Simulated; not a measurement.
# Structure search: one La2Ta2O candidate

All numbers below come from an electronic-structure code, DFT PBE, scalar-relativistic, plane waves, PAW. Cutoff 420 eV, Gaussian smearing, Γ-centred meshes. Cell and atoms relax first on a coarse mesh, the cell is then made exact in the group found at 0.06 to 0.08 Å, and last on a converged mesh; the steps can't lower the symmetry of their start. No spin polarisation.

The guess for La2Ta2O was proposed by analogy with related compounds (P4/nmm, No. 129). Its size is a guess.

```cif
data_structure
_symmetry_space_group_name_H-M 'P 1'
_symmetry_Int_Tables_number 1
_cell_length_a 3.6500
_cell_length_b 3.6500
_cell_length_c 15.0000
_cell_angle_alpha 90.000
_cell_angle_beta 90.000
_cell_angle_gamma 90.000
_cell_volume 199.84
loop_
_atom_site_label
_atom_site_type_symbol
_atom_site_fract_x
_atom_site_fract_y
_atom_site_fract_z
_atom_site_occupancy
La1 La 0.00000 0.50000 0.90300 1
La2 La 0.50000 0.00000 0.09700 1
La3 La 0.00000 0.50000 0.24000 1
La4 La 0.50000 0.00000 0.76000 1
Ta1 Ta 0.50000 0.00000 0.36000 1
Ta2 Ta 0.50000 0.00000 0.54700 1
Ta3 Ta 0.00000 0.50000 0.64000 1
Ta4 Ta 0.00000 0.50000 0.45300 1
O1 O 0.50000 0.50000 0.00000 1
O2 O 0.00000 0.00000 0.00000 1
```

The zero of energy is the elements' standard structures at the same level (O₂ as a molecule); no fitted shifts are applied.

**Question.** Describe the relaxed structure.

**Answer.** The symmetry stays P4/nmm (No. 129). The volume per atom grows by 29.0 %, from 20.0 to 25.8 Å³. The shortest distance goes from 2.33 Å (La–O) to 2.32 Å (La–O). The ratio c/a of the conventional cell changes by a factor of 1.18. Conventional cell: a = 3.764 Å, c = 18.186 Å. La on its first site is surrounded by 4 O at 2.32 Å and 8 La at 3.76–3.79 Å; around La on its second site lie 5 Ta at 3.29–3.36 Å and 4 La at 3.76 Å; Ta on its first site has 1 Ta at 2.74 Å, 4 Ta at 2.94 Å and 4 La at 3.36 Å; Ta on its second site has 1 Ta at 2.74 Å, 8 Ta at 2.94–3.06 Å and 1 La at 3.29 Å; O is surrounded by 4 La at 2.32 Å and 4 O at 2.66 Å.

```
CELL_PARAMETERS angstrom
3.76434 0.00000 0.00000
0.00000 3.76434 0.00000
0.00000 0.00000 18.18584
ATOMIC_POSITIONS crystal
La 0.00000 0.50000 0.92578
La 0.50000 0.00000 0.07422
La 0.00000 0.50000 0.27781
La 0.50000 0.00000 0.72219
Ta 0.50000 0.00000 0.39065
Ta 0.50000 0.00000 0.54128
Ta 0.00000 0.50000 0.60935
Ta 0.00000 0.50000 0.45872
O 0.50000 0.50000 0.00000
O 0.00000 0.00000 0.00000
```

**Question.** How does it come out in energy, and is it a metal?

**Answer.** The energy over the elements is −0.83 eV/atom. The gap on the 8×8×2 mesh of the 10-atom cell is 0 eV (a metal).

Whether it is stable depends on the other phases of the system, which aren't compared here.

The last run used Gaussian smearing of 0.10 eV. These runs have no spin–orbit coupling, which can matter for Ta. The cell is a metal run without spin; a magnetic state may lie lower. A later test with randomly moved atoms came back to the same energy, though modes that don't fit the test's cell weren't probed.

Wall times with 10 atoms in the input, where recorded: PBE single point (2 runs), 33 to 34 s each; PBE cell relaxation (2 runs), 89 s to 3 min each. They ran on one thread of Intel Xeon Platinum 8259CL (Skylake/Cascade Lake). Launch command: `dft run input.yaml --threads 1 --pin off --max-ram 2560MiB --backend cpu --events-out ev --progress --plain --runs-dir out`. This isn't a like-for-like benchmark. The hosts were shared, so the times are rough. The program was a development build.
